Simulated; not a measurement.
# Notes on ZrGeSe

```yaml
crystal:
  lattice:
    - [3.74303, 0.00000, 0.00000]
    - [0.00000, 3.74303, 0.00000]
    - [0.00000, 0.00000, 8.29480]
  atoms:
    - { symbol: Ge, position: [0.00000, 0.00000, 0.00000] }
    - { symbol: Ge, position: [0.50000, 0.50000, 0.00000] }
    - { symbol: Zr, position: [0.00000, 0.50000, 0.27700] }
    - { symbol: Zr, position: [0.50000, 0.00000, 0.72300] }
    - { symbol: Se, position: [0.00000, 0.50000, 0.62200] }
    - { symbol: Se, position: [0.50000, 0.00000, 0.37800] }
```

Single point with PBE, spin-orbit coupling. Cutoff 420 eV, PAW datasets, 8×8×4 Γ-centred k mesh, fermi-dirac filling (width 0.0638 eV).

The state carries no moments; the state need not be the lowest.

- Forces: The largest is on Zr3 (and as large on other atoms): 1.37 eV/Å, components (0.00, 0.00, -1.37). It makes 108° with the line to a nearest neighbour, Se6 at 2.78 Å.
- Stress: The pressure is 0.5 GPa (compression positive), so with the atoms held at these fractions the cell is close to zero pressure; the forces are large, so a full relaxation may end otherwise. The principal stresses -0.9, 1.1, 1.1 GPa differ, so its shape would change too.
- Charges: Bader charges in e: Zr +1.61, Ge -0.53, Se -1.08. In the mean Zr gives up most and Se takes most.
- Electronic structure: It is a metal, with about 1.6 states/eV a cell as the mean within 0.25 eV of the Fermi level, mostly Zr d (64 %) and Ge p (15 %).
- Formation energy: -1.02 eV an atom against the elements' usual phases (free molecules for gases, crystals otherwise, with no correction for O₂ or N₂), so it is bound against them; other compounds may still compete. Relaxing would lower it.

Origin: a known structure type with other elements, at an estimated volume, so it need not be a known compound.

Time and hardware: the run behind this (6 atoms in its input) took 2.2 min of wall time on 2 threads (processor not recorded). Command: `dft run input.yaml --threads 2 --pin off --max-ram 5120MiB --backend cpu --events-out ev --progress --plain --runs-dir out`. The program was a development build.
